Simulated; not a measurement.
An input:

```yaml
crystal:
  lattice:
    - [-1.3636865245, 1.3636865245, 1.3636865245]
    - [1.3636865245, -1.3636865245, 1.3636865245]
    - [1.3636865245, 1.3636865245, -1.3636865245]
  atoms:
    - { symbol: Mn, position: [0.0, 0.0, 0.0] }
hamiltonian:
  xc: rpbe
  pseudopotentials:
    kind: paw
    paw:
      Mn: "pseudopotentials/Mn.paw"
basis:
  ecutwfc: 420
  fft_grid_basis: typed
kpoints:
  mp_grid: { grid: [18, 18, 18], shift: [0, 0, 0] }
magnetization:
  spin_polarized: false
scf:
  occupations: { method: fermi_dirac, width: 0.1 }
  lower_state_search: "off"
output:
  stress: true
```

Terminal output

```
Engine: dft, aarch64-unknown-linux-gnu
Pseudopotentials: kind: paw
Pseudopotential: Mn, paw, valence charge 15, recommended cutoff 420 eV (normal) 
Functional definition: RPBE
  parameter kappa = 0.804
  parameter beta = 0.06672455060314922
  exchange = rpbe_x(kappa = kappa, mu = beta*pi^2/3)
  correlation = pbe_c(beta = beta)
Crystal: 1 atoms, lattice volume = 10.144 Å³
Basis set: ecut = 420 eV, 201 PW (Γ)
Bands: 12, of which v1, the nominal top of the filled ones, is band 8 counted from 1 (7 counted from 0)
Symmetry: 48 space group operations
Space group: Im-3m (ITA 229), of the structure as read, at distance tolerance 2.2e-5 Å
k-points: 195 of 5832
Non-local potential: Mn, projectors of the file, l = 0: 3, l = 1: 2, l = 2: 3, l = 3: 1
PAW form: soft (Blöchl's): semilocal exchange-correlation on the pseudo side does not see the compensation charge
PAW frozen core: Mn, regenerated for the run's functional, and the local potential with it (the file was generated under x = pbe(κ = 0.804, μ = 0.2195149727645171), c = pbe(β = 0.06672455060314922))
PAW one-centre angular grid: Mn, 590 points (default); XC on 64 Gauss nodes
Initial density: superposition of atomic densities (neutral atoms: chi_scale 0, normalization atom), corrected by the library's trained network
Initial wavefunctions: pseudopotential atomic-orbital guess
Functional: x = rpbe, c = pbe(β = 0.06672455060314922)
SCF iter   1: F=—  HF=-3903.245538 eV  |F-HF|=—  |Δ(HF+E_count)|=         —  Δρ=4.65e-3  dr2=1.55e-3  ethr=1.77e-3  ⟨swp⟩=4.0  Hψ=11148  notcnv=0
SCF iter   2: F=—  HF=-3903.245658 eV  |F-HF|=—  |Δ(HF+E_count)|=   1.21e-4  Δρ=2.62e-3  dr2=3.24e-4  ethr=1.03e-5  ⟨swp⟩=2.3  Hψ=5108  notcnv=0
SCF iter   3: F=—  HF=-3903.245581 eV  |F-HF|=—  |Δ(HF+E_count)|=   7.77e-5  Δρ=9.65e-4  dr2=5.57e-5  ethr=2.16e-6  ⟨swp⟩=2.4  Hψ=3795  notcnv=0
SCF iter   4: F=—  HF=-3903.245622 eV  |F-HF|=—  |Δ(HF+E_count)|=   4.17e-5  Δρ=2.43e-4  dr2=3.59e-6  ethr=3.72e-7  ⟨swp⟩=1.0  Hψ=2340  notcnv=0
iter 5 did not close the SCF: its close was put off for the readings that it lacked (scf_convergence_deferred on its scf_iter line)
SCF iter   5: F=-3903.245624 eV  HF=-3903.245624 eV  |F-HF|=4.21e-8  |Δ(HF+E_count)|=   2.09e-6  Δρ=3.64e-5  dr2=6.58e-8  ethr=2.39e-8  ⟨swp⟩=1.8  Hψ=2869  notcnv=0
SCF iter   6: F=-3903.245624 eV  HF=-3903.245624 eV  |F-HF|=2.90e-10  |Δ(HF+E_count)|=   6.43e-8  Δρ=1.71e-6  dr2=4.87e-11  ethr=4.39e-10  ⟨swp⟩=3.0  Hψ=8580  notcnv=0
SCF 1 converged in 6 iterations: F = -3903.245624 eV  dr2 = 4.87e-11
SCF converged after 6 iterations
Free energy (F): -3903.245624 eV
Harris-Foulkes:  -3903.245624 eV  (|F-HF|=2.90e-10)
Internal energy: -3903.178547 eV  (E = F + TS)
E sigma→0 (E₀):  -3903.212086 eV
Entropy (-TS):   -0.067078 eV (-67.078 meV/atom)
Fermi energy:    22.249245 eV
--- Per-component energies (eV) ---
  E_band       = -136.421371
  E_kinetic    = 310.020456
  E_local      = -1498.653967  (includes V_loc(G=0)·N_el)
  E_nonlocal   = 235.377777
  E_hartree    = 628.949967
  E_xc         = -116.601501
  E_vxc        = -149.332695  (∫ρ·V_xc dr)
  E_paw        = -1300.649645  (= ΣΔE_a)
  E_vpaw       = -291.733020  (= ΣTr[D̂ρ^β])
  E_aug_tail   = -0.000010  (compensation charges beyond the density's cutoff)
  E_ewald      = -2161.571936
  E_core_change = -0.049688  (= ΣΔE_core)
  E_smearing   = -0.067078  (= −TS)
  E_closure    = 0.000000  (closes the sum)
  Σ components = -3903.245624   (vs F -3903.245624, Δ=0.00e0)
--- Stress (GPa, compression-positive) ---
       25.988261       0.000000       0.000000
        0.000000      25.988261      -0.000000
        0.000000       0.000000      25.988261
  P = ⅓ Tr σ = 25.9883 GPa (259.883 kbar)
```

Run time: the RPBE equation of state behind this took 1.6 s of wall time on 2 threads (processor not recorded). The program was a development build.
